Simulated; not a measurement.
# LaN (zincblende): a single-point run

Aim: a sound single-point run of LaN (zincblende). The structure is shown as the input types it.

Computed with an electronic-structure code (DFT r2SCAN, scalar-relativistic, plane waves, PAW, unless a step's input says otherwise).

2 further runs of the same task are left out: 2 that didn't finish.

### 1 Starting point

Symmetry: F-43m, No. 216, cubic system. The conventional cell has a = 5.605 Å, b = 5.605 Å, c = 5.605 Å, α = 90.00°, β = 90.00°, γ = 90.00°. La (site symmetry -43m) is surrounded by 4 N at 2.43 Å. N (site symmetry -43m) is surrounded by 4 La at 2.43 Å.

Coordinates:

```cif
data_structure
_symmetry_space_group_name_H-M 'F-43m'
_symmetry_Int_Tables_number 216
_cell_length_a 5.6047
_cell_length_b 5.6047
_cell_length_c 5.6047
_cell_angle_alpha 90.000
_cell_angle_beta 90.000
_cell_angle_gamma 90.000
_cell_volume 176.06
loop_
_atom_site_label
_atom_site_type_symbol
_atom_site_symmetry_multiplicity
_atom_site_Wyckoff_symbol
_atom_site_fract_x
_atom_site_fract_y
_atom_site_fract_z
_atom_site_occupancy
La1 La 4 a 0.00000 0.00000 0.00000 1
N1 N 4 d 0.25000 0.25000 0.75000 1
```

### 2 Input and run

The input, input.yaml:

```yaml
crystal:
  lattice:
    - [0.0, 2.8023706876, 2.8023706876]
    - [2.8023706876, 0.0, 2.8023706876]
    - [2.8023706876, 2.8023706876, 0.0]
  atoms:
    - { symbol: La, position: [0.0, 0.0, 0.0] }
    - { symbol: "N", position: [0.25, 0.25, 0.25] }
basis:
  ecutwfc: 500
  ecutrho_ratio: 4
kpoints:
  mp_grid: { grid: [8, 8, 8] }
hamiltonian:
  xc: r2scan
scf:
  occupations: { method: methfessel_paxton, width: 2.0 }
  max_iter: 75
output:
  forces: true
  stress: true
```

The run is started by

```console
> dft run input.yaml --threads 2 --pin off --max-ram 2662MiB --backend cpu --events-out ev --progress --plain --runs-dir out
```

Q: Will this input give a usable result? If not, why, and what should change?

This run ends as converged. Convergence says nothing about whether the input makes sense.

In the input, scf.occupations.method is methfessel_paxton; scf.occupations.width is 2.0. Occupations are smeared over electronvolts, wider than many features of the bands.

Run again and compare: set scf.occupations.method to gaussian and scf.occupations.width to 0.05.

Cost: of two timed runs behind this (inputs of 2 atoms), the shorter took 2.5 s of wall time and the longer 3.6 s, on 2 threads of Arm Neoverse V1. Among them: r2SCAN single point, 2.5 s. The hosts were shared with other jobs. The program was a development build.
